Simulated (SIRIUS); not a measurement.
# SiS2 (I4/mmm) in SIRIUS: reference runs, part 2 of 2

SIRIUS 7.10.0. The steps go on from the part before.

**3. Single point, PBE (atoms moved at random, drawn with an rms of 0.05 Å)**

Input file sirius.json:

```json
{
  "control": {
    "processing_unit": "cpu",
    "verbosity": 2,
    "num_bands_to_print": 15,
    "print_forces": true,
    "print_stress": true
  },
  "parameters": {
    "electronic_structure_method": "pseudopotential",
    "xc_functionals": ["XC_GGA_X_PBE", "XC_GGA_C_PBE"],
    "gk_cutoff": 7.3,
    "pw_cutoff": 14.6,
    "ngridk": [10, 10, 10],
    "shiftk": [0, 0, 0],
    "smearing": "fermi_dirac",
    "smearing_width": 0.0018374661,
    "num_bands": 15,
    "num_mag_dims": 0,
    "num_dft_iter": 100,
    "energy_tol": 1e-08,
    "density_tol": 1e-06
  },
  "iterative_solver": {
    "type": "davidson",
    "min_tolerance": 1e-09,
    "tolerance_scale": [0.1, 0.25]
  },
  "mixer": {
    "type": "anderson",
    "beta": 0.7,
    "max_history": 8
  },
  "settings": {
    "tol_ne": 1e-10,
    "pseudo_grid_cutoff": 6.5
  },
  "unit_cell": {
    "lattice_vectors": [
      [-3.378168906687, 3.378168906687, 9.724965274333],
      [3.378168906687, -3.378168906687, 9.724965274333],
      [3.378168906687, 3.378168906687, -9.724965274333]
    ],
    "atom_coordinate_units": "lattice",
    "atom_types": ["Si", "S"],
    "atom_files": {
      "S": "S.json",
      "Si": "Si.json"
    },
    "atoms": {
      "Si": [
        [0.008525, 0.002298, 0.005429]
      ],
      "S": [
        [0.618887, 0.605105, 0.019957],
        [0.388778, 0.384435, -0.019076]
      ]
    }
  }
}
```

Potentials or basis: PseudoDojo 0.4.1 PBE standard (scalar relativistic).

Run with:

```bash
> upf_to_json S.upf
> upf_to_json Si.upf
> OMP_NUM_THREADS=1 sirius.scf --input=sirius.json --output=out.json --task=0
```

The log of the run:

```text
[info] SIRIUS version : 7.10.0
[info] number of MPI ranks           : 1
[info] MPI grid                      : 1 1
[info] maximum number of OMP threads : 1
[fft] FFT context for density and potential
[fft] =====================================
[fft]   comm size                             : 1
[fft]   plane wave cutoff                     : 14.6
[fft]   grid size                             : 54 54 54   total : 157464
[fft]   grid limits                           : -26 27   -26 27   -26 27
[fft]   number of G-vectors within the cutoff : 11671
[fft]   local number of G-vectors             : 11671
[fft]   number of G-shells                    : 1735
[fft] FFT context for coarse grid
[fft] =====================================
[fft]   comm size                             : 1
[fft]   plane wave cutoff                     : 14.6
[fft]   grid size                             : 54 54 54   total : 157464
[fft]   grid limits                           : -26 27   -26 27   -26 27
[fft]   number of G-vectors within the cutoff : 11671
[fft]   local number of G-vectors             : 11671
[fft]   number of G-shells                    : 1735
[unit cell] lattice vectors
[unit cell]   a1 :      -3.3781689067      3.3781689067      9.7249652743
[unit cell]   a2 :       3.3781689067     -3.3781689067      9.7249652743
[unit cell]   a3 :       3.3781689067      3.3781689067     -9.7249652743
[unit cell] reciprocal lattice vectors
[unit cell]   b1 :       0.0000000000      0.9299690869      0.3230440999
[unit cell]   b2 :       0.9299690869      0.0000000000      0.3230440999
[unit cell]   b3 :       0.9299690869      0.9299690869      0.0000000000
[unit cell] unit cell volume :       443.92619365 [a.u.^3]
[unit cell] 1/sqrt(omega)    :         0.04746184
[unit cell] MT volume        :         0.00000000 ( 0.00%)
[unit cell] IT volume        :       443.92619365 (100.00%)
[unit cell] number of atom types : 2
[unit cell] type id : 0 symbol : Si mt_radius :  15.090000 num_atoms : 1
[unit cell] type id : 1 symbol :  S mt_radius :  11.450000 num_atoms : 2
[unit cell] total number of atoms : 3
[unit cell] number of symmetry classes : 3
[unit cell] number of PAW atoms : 0
[unit cell] atom id  type id  class id             position                      vector_field
[... 350 lines left out ...]
[find] <mag|B^{XC}>                   :       0.00000000
[find] <rho|V^{H}>                    :       8.20739593
[find] one-electron contribution      :      -1.10689004 (Ha),      -2.21378009 (Ry)
[find] hartree contribution           :       4.10369797
[find] xc contribution                :      -7.78897923
[find] ewald contribution             :     -21.47189805
[find] PAW contribution               :       0.00000000
[find] smearing (-TS)                 :      -0.00005807
[find] SCF correction                 :      -0.00000045
[find] Total energy                   :     -26.26406980 (Ha),     -52.52813961 (Ry)
[find] Free energy (E-TS)             :     -26.26412788 (Ha),     -52.52825576 (Ry)
[find] band gap (eV)                  :       0.00000000
[find] Efermi                         :       0.21262015
[ground_state] === stress tensor components [kbar] ===
[ground_state] === stress_kin ===
[ground_state] -4157.397351   -2.392531   10.634327
[ground_state]    -2.392531-4155.415424   18.024540
[ground_state]    10.634327   18.024540-3702.554979
[ground_state] === stress_har ===
[ground_state] -1391.761988   -1.245998  -19.388285
[ground_state]    -1.245998-1392.647950  -31.806203
[ground_state]   -19.388285  -31.806203   64.702284
[ground_state] === stress_ewald ===
[ground_state]  4169.187174   -6.867178  -44.087040
[ground_state]    -6.867178 4169.255042  -72.235164
[ground_state]   -44.087040  -72.235164 5891.963133
[ground_state] === stress_vloc ===
[ground_state]  3294.304295    8.341200   43.749011
[ground_state]     8.341200 3292.077376   71.581698
[ground_state]    43.749011   71.581698 -455.710708
[ground_state] === stress_xc ===
[ground_state]  -115.638718   -0.014307    0.195156
[ground_state]    -0.014307 -115.598079    0.318772
[ground_state]     0.195156    0.318772 -105.331221
[ground_state] === stress_core ===
[ground_state]  1513.498492    0.052922   -0.458420
[ground_state]     0.052922 1513.397674   -0.762279
[ground_state]    -0.458420   -0.762279 1500.070147
[ground_state] === stress_nonloc ===
[ground_state] -3314.469175   -0.423919    4.657547
[ground_state]    -0.423919-3313.426741    7.730731
[ground_state]     4.657547    7.730731-3175.475604
[ground_state] === stress_us_nl ===
[ground_state] -3314.469175   -0.423919    4.657547
[ground_state]    -0.423919-3313.426741    7.730731
[ground_state]     4.657547    7.730731-3175.475604
[ground_state] === stress_total ===
[ground_state]    -2.277270   -2.549811   -4.697703
[ground_state]    -2.549811   -2.358101   -7.147905
[ground_state]    -4.697703   -7.147905   17.663053
[ground_state] ==== total Forces in Ha/bohr =====
[ground_state] atom:    0, force:       0.0012622      0.0003824     -0.0015269
[ground_state] atom:    1, force:       0.0011065      0.0024881     -0.0057822
[ground_state] atom:    2, force:      -0.0023682     -0.0028699      0.0073097
[ground_state] ==== ultrasoft contribution from Qij =====
[ground_state] atom:    0, force:       0.0000000      0.0000000      0.0000000
[ground_state] atom:    1, force:       0.0000000      0.0000000      0.0000000
[ground_state] atom:    2, force:       0.0000000      0.0000000      0.0000000
[ground_state] ==== non-local contribution from Beta-projector =====
[ground_state] atom:    0, force:       0.0043615      0.0005379     -0.0009842
[ground_state] atom:    1, force:       0.0006041      0.0023916     -0.1707004
[ground_state] atom:    2, force:      -0.0027814     -0.0025579      0.1708368
[ground_state] ==== contribution from local potential =====
[ground_state] atom:    0, force:       0.0154953      0.0031071     -0.0105347
[ground_state] atom:    1, force:      -0.0176193     -0.0156630     -2.1953253
[ground_state] atom:    2, force:       0.0001125      0.0122126      2.2066279
[ground_state] ==== contribution from core density =====
[ground_state] atom:    0, force:      -0.0002376     -0.0000320      0.0000783
[ground_state] atom:    1, force:      -0.0000342     -0.0000919      0.0065255
[ground_state] atom:    2, force:       0.0000995      0.0000958     -0.0065226
[ground_state] ==== Ewald forces from ions =====
[ground_state] atom:    0, force:      -0.0183570     -0.0032305      0.0099142
[ground_state] atom:    1, force:       0.0181557      0.0158512      2.3537192
[ground_state] atom:    2, force:       0.0002013     -0.0126207     -2.3636334
[~DFT_ground_state] local op. applied: 225859
[~DFT_ground_state] evp. work count: 64894.2
[~DFT_ground_state] number of iterative solver steps: 27679
```

It took 14 min on 1 thread of Arm Neoverse V1, shared host; peak memory 3.1 GiB.

What came out:

```
Free energy            : -714.6833 eV
Pressure               : -0.4 GPa
Largest force          : 0.422 eV/Å
Band gap on the k mesh : none (metal or under the smearing width)
```

Forces in eV/Å, atoms in the order of the input:
```
Si   0.065  0.020 -0.079
S    0.057  0.128 -0.297
S   -0.122 -0.148  0.376
```
